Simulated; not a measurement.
Relaxing MgAl₂S₄

Method: DFT PBE, scalar-relativistic, plane waves, PAW. Cutoff 420 eV, Γ-centred k mesh, Gaussian smearing, no spin polarisation in the final step.

The start puts MgAl₂S₄ on the K2NiF4 structure type (I4/mmm, No. 139), with Mg in place of Ni, Al in place of K, S in place of F, at a guessed volume.

```
Mg Al S
1.0
    -2.14480    2.14480    6.99506
     2.14480   -2.14480    6.99506
     2.14480    2.14480   -6.99506
Mg Al S
1 2 4
Direct
  0.00000 0.00000 0.00000
  0.35377 0.35377 0.00000
  0.64623 0.64623 0.00000
  0.50000 0.00000 0.50000
  0.00000 0.50000 0.50000
  0.15331 0.15331 0.00000
  0.84669 0.84669 0.00000
```

Cell and atoms relax at zero pressure; the relaxation can't lower the symmetry of the start. After a coarse first stage the cell is made exact in the group found at 0.06 Å.

The zero of energy is the elements' standard structures at the same level; no fitted shifts are applied.

Describe the relaxed structure.

It keeps I4/mmm (No. 139), but not the shape of the type it started on. Conventional cell: a = 4.874 Å, c = 12.146 Å. Mg is coordinated by 4 S at 2.44 Å and 2 S at 2.68 Å; Al has 1 S at 2.11 Å, 1 Al at 2.56 Å and 4 S at 2.75 Å; S on Wyckoff site c (2 atoms of the primitive cell) has 2 Mg at 2.44 Å and 4 Al at 2.75 Å; S on Wyckoff site e (2 atoms of the primitive cell) is coordinated by 1 Al at 2.11 Å and 1 Mg at 2.68 Å.

Space group I4/mmm (No. 139). a = 4.874 Å, b = 4.874 Å, c = 12.146 Å, α = 90.00°, β = 90.00°, γ = 90.00°
```csv
atom,site,symmetry,x,y,z
Mg,2a,4/mmm,0.0000,0.0000,0.0000
Al,4e,4mm,0.0000,0.0000,0.3944
S,4c,mmm.,0.0000,0.5000,0.0000
S,4e,4mm,0.0000,0.0000,0.2203
```

What are its volume, energy, density and gap?

The volume per atom is 20.61 Å³, the density is 2.38 g/cm³ and the energy over the elements is -0.43 eV/atom. The gap on the 12×12×12 mesh is 0 eV (a metal).

The final run used a 12×12×12 mesh on its 7-atom cell and 0.10 eV smearing. For metals, differences of a few meV/atom aren't resolved. Symmetry constrained the relaxation, so the result can be a saddle point.

Cost: 3 runs of about 3.8 core-minutes in all, on Arm Neoverse V2 (shared hosts).